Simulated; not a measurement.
A relaxed cell of Co5W is given with its symmetry left out. The cell was found from a structure generator's guess, not taken from experiment.

The calculation used DFT PBE, scalar-relativistic, plane waves, PAW. Cutoff 420 eV, Γ-centred mesh, Gaussian smearing, collinear spin.

```yaml
crystal:
  lattice:
    - [2.61150, 0.00000, 0.00000]
    - [0.00000, 2.61150, 0.00000]
    - [0.00000, 0.00000, 10.35281]
  atoms:
    - { symbol: Co, position: [0.50000, 0.50000, 0.18573] }
    - { symbol: Co, position: [0.00000, 0.00000, 0.34082] }
    - { symbol: Co, position: [0.50000, 0.50000, 0.50000] }
    - { symbol: Co, position: [0.00000, 0.00000, 0.65918] }
    - { symbol: Co, position: [0.50000, 0.50000, 0.81427] }
    - { symbol: W, position: [0.00000, 0.00000, 0.00000] }
```

The zero of energy is the elements' standard structures at the same level; no fitted shifts are applied.

Q: What space group does it have?

A: P4/mmm (No. 123), with Co and W ordered on fcc sites. Conventional cell: a = 2.611 Å, c = 10.353 Å. Co on a site of symmetry 4mm is surrounded by 4 Co at 2.45 Å, 4 Co at 2.61 Å and 4 W at 2.67 Å; Co on a second site of symmetry 4mm is surrounded by 12 Co at 2.45–2.61 Å; around Co on a site of symmetry 4/mmm lie 12 Co at 2.48–2.61 Å; W is surrounded by 4 W at 2.61 Å and 8 Co at 2.67 Å.

Q: What is its formation energy per atom?

A: +0.09 eV/atom. It can't be a ground state, since the elements alone are lower.

Q: Is it a metal?

A: Yes, bands cross the Fermi level on the 14×14×4 mesh.

Q: Which magnetic moments does it keep?

A: 1.23 μB per atom net, the space between the atoms included; by site: Co 1.2 (×2), 1.8 (×2), 1.7 μB.

The last run used collinear spin, a 14×14×4 mesh (in the run's order of axes) for its 6-atom cell and Gaussian smearing of 0.10 eV. These runs have no spin–orbit coupling, which can matter for W. Another magnetic order may lie lower. A structure relaxed within its symmetry needn't be a true minimum.

Wall time of the runs with 6 atoms in the input, where recorded: PBE single point, 53 s; PBE cell relaxation (2 runs), 2.8 to 19 min each. They ran on one thread of AMD EPYC (Zen 3). Launch command: `dft run input.yaml --threads 1 --pin off --max-ram 2560MiB --backend cpu --events-out ev --progress --plain --runs-dir out`. This isn't a like-for-like benchmark. The hosts were shared, so the times are rough. The program was a development build.
